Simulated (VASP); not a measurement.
# Sc (an interface model) in VASP: notebook, part 3 of 3

VASP 6.6.1. Earlier steps stand in the parts before.

## (4) Single point, PBE+D3(BJ)

INCAR

```
SYSTEM = Sc
PREC = Accurate
ENCUT = 520
EDIFF = 1E-7
ISMEAR = 1
SIGMA = 0.1
LREAL = .FALSE.
LASPH = .TRUE.
NELM = 60
ALGO = Normal
ISIF = 2
LWAVE = .FALSE.
LCHARG = .FALSE.
GGA = PE
IVDW = 12
KPAR = 4
```

KPOINTS

```
regular mesh
0
G
  16 16 3
  0 0 0
```

POSCAR

```
Sc                                      
1.0
    3.3185146300      0.0000000000      0.0000000000
   -1.6592573100      2.8739180000      0.0000000000
    0.0000000000      0.0000000000     31.2725253806
  Sc            
    12
Direct
     1.0000000000000000    0.0000000000000000    0.0006286235917204
     0.3333330000000032    0.6666669999999968    0.0840649101186867
     0.0000000000000000    0.0000000000000000    0.1659350898813133
     0.3333330000000032    0.6666669999999968    0.2493713764082796
     0.6666669999999968    0.3333330000000032    0.3339619535917225
     0.0000000000000000    0.0000000000000000    0.4173982501186826
     0.6666669999999968    0.3333330000000032    0.4992684198813153
     1.0000000000000000    1.0000000000000000    0.5827047064082816
     0.3333330000000032    0.6666669999999968    0.6672952935917184
     0.6666669999999968    0.3333330000000032    0.7507315801186846
     0.3333330000000032    0.6666669999999968    0.8326017498813175
     0.6666669999999968    0.3333330000000032    0.9160380464082775
```

Potentials or basis: VASP PAW PBE potentials, release 64 (Sc_sv).

Command:

```
$ cat potpaw_PBE.64/Sc_sv/POTCAR > POTCAR
$ mpirun -np 4 vasp_std > vasp.out
```

OUTCAR:

```text
SYSTEM = Sc
   PREC = Accurate
   ENCUT = 520
   EDIFF = 1E-7
   ISMEAR = 1
   LREAL = .FALSE.
   LASPH = .TRUE.
   NELM = 60
   ISIF = 2
   GGA = PE
   IVDW = 12
 IVDW          = 12

 ion  position               nearest neighbor table
   1  0.000  0.000  0.001-   2 3.24   2 3.24   2 3.24  12 3.27  12 3.27  12 3.27
   2  0.333  0.667  0.084-   3 3.20   3 3.20   3 3.20   1 3.24   1 3.24   1 3.24
   3  0.000  0.000  0.166-   2 3.20   2 3.20   2 3.20   4 3.24   4 3.24   4 3.24
   4  0.333  0.667  0.249-   3 3.24   3 3.24   3 3.24   5 3.27   5 3.27   5 3.27
   5  0.667  0.333  0.334-   6 3.24   6 3.24   6 3.24   4 3.27   4 3.27   4 3.27
   6  0.000  0.000  0.417-   7 3.20   7 3.20   7 3.20   5 3.24   5 3.24   5 3.24
   7  0.667  0.333  0.499-   6 3.20   6 3.20   6 3.20   8 3.24   8 3.24   8 3.24
   8  0.000  0.000  0.583-   7 3.24   7 3.24   7 3.24   9 3.27   9 3.27   9 3.27
   9  0.333  0.667  0.667-  10 3.24  10 3.24  10 3.24   8 3.27   8 3.27   8 3.27
  10  0.667  0.333  0.751-  11 3.20  11 3.20  11 3.20   9 3.24   9 3.24   9 3.24
  11  0.333  0.667  0.833-  10 3.20  10 3.20  10 3.20  12 3.24  12 3.24  12 3.24
  12  0.667  0.333  0.916-  11 3.24  11 3.24  11 3.24   1 3.27   1 3.27   1 3.27

  LATTYP: Found a hexagonal cell.
 ALAT       =     3.3185146300
 C/A-ratio  =     9.4236515030

  Lattice vectors:

 A1 = (   3.3185146300,   0.0000000000,   0.0000000000)
 A2 = (  -1.6592573100,   2.8739180000,   0.0000000000)
 A3 = (   0.0000000000,   0.0000000000,  31.2725253806)

Analysis of symmetry for initial positions (statically):
=====================================================================
 Subroutine PRICEL returns following result:

  LATTYP: Found a trigonal (rhomboedric) cell.
 ALAT       =    10.5987864916
 COS(alpha) =     0.9509831704

  Lattice vectors:

 A1 = (  -0.0000016559,   1.9159462913, -10.4241750226)
 A2 = (   1.6592556541,  -0.9579717087, -10.4241750226)
 A3 = (  -1.6592539982,  -0.9579745826, -10.4241753354)

   3 primitive cells build up your supercell.

 Routine SETGRP: Setting up the symmetry group for a
 hexagonal supercell.

 Subroutine GETGRP returns: Found 12 space group operations
 (whereof  6 operations were pure point group operations)
 out of a pool of 24 trial point group operations.

The static configuration has the point symmetry C_3v.
 The point group associated with its full space group is D_3d.

Analysis of symmetry for dynamics (positions and initial velocities):
=====================================================================
 Subroutine PRICEL returns following result:

  LATTYP: Found a trigonal (rhomboedric) cell.
 ALAT       =    10.5987864916
 COS(alpha) =     0.9509831704

  Lattice vectors:

 A1 = (  -0.0000016559,   1.9159462913, -10.4241750226)
 A2 = (   1.6592556541,  -0.9579717087, -10.4241750226)
 A3 = (  -1.6592539982,  -0.9579745826, -10.4241753354)

   3 primitive cells build up your supercell.

 Routine SETGRP: Setting up the symmetry group for a
 hexagonal supercell.

 Subroutine GETGRP returns: Found 12 space group operations
 (whereof  6 operations were pure point group operations)
 out of a pool of 24 trial point group operations.

The dynamic configuration has the point symmetry C_3v.
 The point group associated with its full space group is D_3d.

 Subroutine INISYM returns: Found 12 space group operations
 (whereof  6 operations are pure point group operations),
[... 87 lines left out ...]
   ions per type =              12
   NGX,Y,Z   is equivalent  to a cutoff of  14.03, 14.03, 12.76 a.u.
   NGXF,Y,Z  is equivalent  to a cutoff of  28.05, 28.05, 25.52 a.u.
 SYSTEM =  Sc
   PREC   = accura    normal or accurate (medium, high low for compatibility)
   ISTART =      0    job   : 0-new  1-cont  2-samecut
   ICHARG =      2    charge: 1-file 2-atom 10-const
   ISPIN  =      1    spin polarized calculation?
   LNONCOLLINEAR =      F non collinear calculations
   LSORBIT =      F    spin-orbit coupling
   LASPH  =      T    aspherical Exc in radial PAW
   ENCUT  =  520.0 eV  38.22 Ry    6.18 a.u.   6.17  6.17 58.15*2*pi/ulx,y,z
   NELM   =     60;   NELMIN=  2; NELMDL= -5     # of ELM steps
   EDIFF  = 0.1E-06   stopping-criterion for ELM
   LREAL  =      F    real-space projection
   EDIFFG = 0.1E-05   stopping-criterion for IOM
   NSW    =      0    number of steps for IOM
   IBRION =     -1    ionic relax: 0-MD 1-quasi-New 2-CG
   NFREE  =      0    steps in history (QN), initial steepest desc. (CG)
   ISIF   =      2    stress and relaxation
   ISYM   =      2    0-nonsym 1-usesym 2-fastsym
   POTIM  = 0.5000    time-step for ionic-motion
   TEBEG  =    0.0;   TEEND  =   0.0 temperature during run
   PSTRESS=    0.0 pullay stress
   NELECT =     132.0000    total number of electrons
   NUPDOWN=      -1.0000    fix difference up-down
   EMIN   =  10.00;   EMAX   =-10.00  energy-range for DOS
   EFERMI =   0.00;   METHOD = LEGACY
   ISMEAR =     1;   SIGMA  =   0.10  broadening in eV -4-tet -1-fermi 0-gaus
   EFERMI_NEDOS =   21; number of points for ismear=-14 and -15
   IALGO  =     38    algorithm
   IMIX   =      4    mixing-type and parameters
     AMIX     =   0.40;   BMIX     =  1.00
     AMIX_MAG =   1.60;   BMIX_MAG =  1.00
  volume/ion in A,a.u.               =      24.85       167.72
  Fermi-wavevector in a.u.,A,eV,Ry     =   1.247592  2.357606 21.177263  1.556485
  Thomas-Fermi vector in A             =   2.381717
   LORBIT       =      0    0 simple, 1 ext, 2 COOP (PROOUT), +10 PAW based schemes
   GGA     = PE    functional components
   LHFCALC =     F    Hartree Fock is set to
   AEXX    =    0.0000 exact exchange contribution
   IVDW    =    12    specifies the selected vdW correction
   LEPSILON=     F    determine dielectric tensor
   LRPA    =     F    only Hartree local field effects (RPA)
 non-spin polarized calculation
 Methfessel and Paxton  Order N= 1 SIGMA  =   0.10
  energy-cutoff  :      520.00
  volume of cell :      298.25
 maximum number of plane-waves:      8067
 NGX is ok and might be reduce to    28
   NGX = 13   NGY = 13   NGZ =117

 number of electron     132.0000009 magnetization

 Free energy of the ion-electron system (eV)
  ---------------------------------------------------
  ext. energy  EPLUGINS =         0.00000000
  ---------------------------------------------------
  free energy    TOTEN  =       -74.68963723 eV

  energy without entropy =      -74.68439014  energy(sigma->0) =      -74.68788820

 E-fermi :   3.6658     XC(G=0):  -9.8419

 val. band max:        3.6654340511   @ k =   0.3750   0.2500   0.3333
 cond. band min:       3.6675839162   @ k =   0.3750   0.1875   0.0000
 fundamental gap:      0.0021498651
 Fermi energy:         3.6657654356

 k-point     1 :       0.0000    0.0000    0.0000
  band No.  band energies     occupation
      1     -45.8225      2.00000
      2     -45.8219      2.00000
      3     -45.8219      2.00000
      4     -45.7938      2.00000
      5     -45.7938      2.00000
      6     -45.7928      2.00000
[... 1933 lines left out ...]
     77       4.5946     -0.00000
     78       4.6368     -0.00000

 [... further k-points ...]

 [bands above 78 left out]

------------------------ aborting loop because EDIFF is reached ----------------------------------------

 Edisp (eV)   -4.61730

 E8    (eV) :    -2.2390

  FORCE on cell =-STRESS in cart. coord.  units (eV):
  Direction    XX          YY          ZZ          XY          YZ          ZX
  --------------------------------------------------------------------------------------
  -------------------------------------------------------------------------------------
  Total      -6.11612    -6.11612    -4.67060    -0.00000     0.00000    -0.00000
  in kB     -32.85533   -32.85533   -25.09009    -0.00000     0.00000    -0.00000
  external pressure =      -30.27 kB  Pullay stress =        0.00 kB

 VOLUME and BASIS-vectors are now :
 -----------------------------------------------------------------------------
  energy-cutoff  :      520.00
  volume of cell :      298.25
      direct lattice vectors                 reciprocal lattice vectors
     3.318514630  0.000000000  0.000000000     0.301339639  0.173978519  0.000000000
    -1.659257310  2.873918000  0.000000000     0.000000000  0.347957040  0.000000000
     0.000000000  0.000000000 31.272525381     0.000000000  0.000000000  0.031976951

 POSITION                                       TOTAL-FORCE (eV/Angst)
 -----------------------------------------------------------------------------------
      0.00000      0.00000      0.01966         0.000000     -0.000000      0.010620
     -0.00000      1.91595      2.62892         0.000000     -0.000000     -0.004258
      0.00000      0.00000      5.18921        -0.000000      0.000000      0.004258
     -0.00000      1.91595      7.79847        -0.000000      0.000000     -0.010620
      1.65926      0.95797     10.44383         0.000000     -0.000000      0.010620
      0.00000      0.00000     13.05310         0.000000     -0.000000     -0.004258
      1.65926      0.95797     15.61338        -0.000000      0.000000      0.004258
      0.00000      0.00000     18.22265        -0.000000      0.000000     -0.010620
     -0.00000      1.91595     20.86801         0.000000     -0.000000      0.010620
      1.65926      0.95797     23.47727         0.000000     -0.000000     -0.004258
     -0.00000      1.91595     26.03756        -0.000000      0.000000      0.004258
      1.65926      0.95797     28.64682        -0.000000      0.000000     -0.010620
 -----------------------------------------------------------------------------------
    total drift:                                0.000000      0.000000     -0.000689

  FREE ENERGIE OF THE ION-ELECTRON SYSTEM (eV)
  ---------------------------------------------------
  free  energy   TOTEN  =       -79.3069332083 eV

  energy  without entropy=      -79.3016861174  energy(sigma->0) =      -79.30518418
```

Wall time 8.4 min (4 MPI ranks of Intel Xeon 6975P-C (Granite Rapids), shared host); peak memory 1.3 GiB.

What came out:

* Free energy: -79.3069 eV
* Pressure: -3.0 GPa
* Largest force: 0.011 eV/Å
* Band gap on the k mesh: none (metal or under the smearing width)
* Dispersion energy per atom: -0.385 eV

Forces on the atoms (eV/Å):
```
Sc   0.000  0.000  0.011
Sc   0.000  0.000 -0.004
Sc   0.000  0.000  0.004
Sc   0.000  0.000 -0.011
Sc   0.000  0.000  0.011
Sc   0.000  0.000 -0.004
Sc   0.000  0.000  0.004
Sc   0.000  0.000 -0.011
Sc   0.000  0.000  0.011
Sc   0.000  0.000 -0.004
Sc   0.000  0.000  0.004
Sc   0.000  0.000 -0.011
```

Stress tensor (GPa, compression positive):
```
-3.29  0.00  0.00
 0.00 -3.29  0.00
 0.00  0.00 -2.51
```

## (5) Summary

```tsv
level	k mesh	mesh quality	gap on the mesh (eV)	pressure (GPa)	largest force (eV/Å)
PBE	23 × 23 × 4	not flagged	none	-0.5	0.01
PBE	5 × 5 × 1	coarse	none	-0.3	0.02
PBE+D3(BJ)	16 × 16 × 3	not flagged	none	-3.0	0.01
```

Alike in all rows: task single point; potentials or basis VASP PAW PBE potentials, release 64 (Sc_sv); no spin polarisation; cell as given; cutoff (eV) 520; smearing methfessel-paxton 0.1 eV.

Caveats: some runs use coarse meshes.

Total energies depend on the potentials used, so only differences within one code and one set of settings carry meaning.
